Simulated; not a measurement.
**CrN (zincblende structure)**

Level of theory: DFT, PBEsol, scalar-relativistic, collinear spin; plane waves to 420 eV with PAW datasets, 12×12×12 k-mesh, Gaussian smearing of 0.05 eV; PAW files: the program's generated set soft_2.

```
Cr N
1.0
     0.00000    2.16730    2.16730
     2.16730    0.00000    2.16730
     2.16730    2.16730    0.00000
Cr N
1 1
Direct
  0.00000 0.00000 0.00000
  0.25000 0.25000 0.25000
```

The start was a prototype's sites filled with these elements. The Crystallography Open Database lists the compound in space group Fm-3m (rock salt), so this is a trial structure.

Magnetic state: ferromagnetic, site spin moments Cr 1.48; N -0.08 μB.

The cell has space group F-43m (read at 0.01 Å). In it the stress is 0.01, 0.01, 0.01, 0.00, 0.00, 0.00 GPa and the largest force component 0.000 eV/Å. Each change below starts from this cell, without further relaxation. Stress is in GPa, positive in compression, in the order xx, yy, zz, yz, xz, xy; energies are counted from the cell above and are free energies with the smearing's entropy, which match forces and stress in a metal.

What stress follows from an engineering strain of -1 % in xz, atoms carried along?

0.03, 0.02, 0.03, 0.00, 1.78, 0.00 GPa; the energy changes by 1.1 meV per cell.
| atom | Fx (eV/Å) | Fy | Fz |
| --- | --- | --- | --- |
| Cr1 | 0.000 | -0.120 | 0.000 |
| N2 | 0.000 | 0.120 | 0.000 |
The change of the stress over the strain gives a clamped-atom stiffness of about 178 GPa for this component.
In a harmonic crystal the energy would rise by V(½Cε² − σ₀ε), with σ₀ the stress of the unstrained cell, = 1.1 meV, which matches.

1 further change ended in another electronic state and is left out.

The run wasn't fully tested for a lower electronic state. Site moments are of spin, integrated over atomic spheres. Only parallel moments were tried, so the real magnetic order may be another.

Of two timed runs behind this (inputs of 2 atoms), the shorter needed 9.9 s of wall time and the longer 15 s, on 4 threads (processor not recorded). Of these: PBEsol single point, 15 s. Launch command: `dft run input.yaml --threads 4 --pin off --max-ram 4096MiB --backend cpu --events-out ev --progress --plain --runs-dir out`. The program was a development build.
